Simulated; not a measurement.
## Stability of a relaxed cell of Rb₂HgO₃

Atoms and cell were relaxed at zero pressure (10.1 % in volume from the start). The relaxed cell:

```
Hg O Rb
1.0
     5.52274    3.63695    0.00000
     5.52274   -3.63695    0.00000
     0.00000    0.00000   -6.32630
Hg O Rb
2 6 4
Direct
  0.07005 0.92995 0.75676
  0.92995 0.07005 0.25676
  0.10735 0.14586 0.00368
  0.89265 0.85414 0.50368
  0.85414 0.89265 0.00368
  0.14586 0.10735 0.50368
  0.36642 0.63358 0.85709
  0.63358 0.36642 0.35709
  0.48135 0.19486 0.71939
  0.51865 0.80514 0.21939
  0.80514 0.51865 0.71939
  0.19486 0.48135 0.21939
```

Space group Cmc2_1 (No. 36); conventional cell a = 11.045 Å, b = 7.274 Å, c = 6.326 Å, α = 90.00°, β = 90.00°, γ = 90.00°.

Method: PBE, PAW datasets, plane waves to 420 eV, 4×4×5 Γ-centred mesh, fermi-dirac occupations of width 0.029 eV. Spin: none; no U, no spin-orbit coupling.

Task: What is its formation energy?

Result: -0.533 eV an atom at 0 K against the elements' lowest computed crystals and the free molecules of gases, with no empirical correction.

Task: Is it stable against splitting into other phases?

Result: Among the phases that we computed and relaxed alike, the lowest mixture with other formulas is 11 % HgO + 33 % RbO2 + 56 % Rb2HgO2 (shares of atoms). The cell lies 361 meV an atom above it, so it would gain by splitting into them.

The start was: a known structure type with other elements put in, at an estimated volume. An invented cell need not be a known compound.

Caveats: differences under 20 meV an atom lie within the error of meshes and cutoff; the relaxation keeps the start's symmetry, so a distorted cell may lie lower; a metal without spin among anions, where moments or a distortion may lower the energy; no spin-orbit coupling, which can move compounds of heavy elements by tens of meV.

The run behind this (12 atoms in its input) needed 6.3 min on 2 threads of Arm Neoverse V1. The command was `dft run input.yaml --threads 2 --pin off --max-ram 3584MiB --backend cpu --events-out ev --progress --plain --runs-dir out`. The host was shared, so the time is rough. The program was a development build.
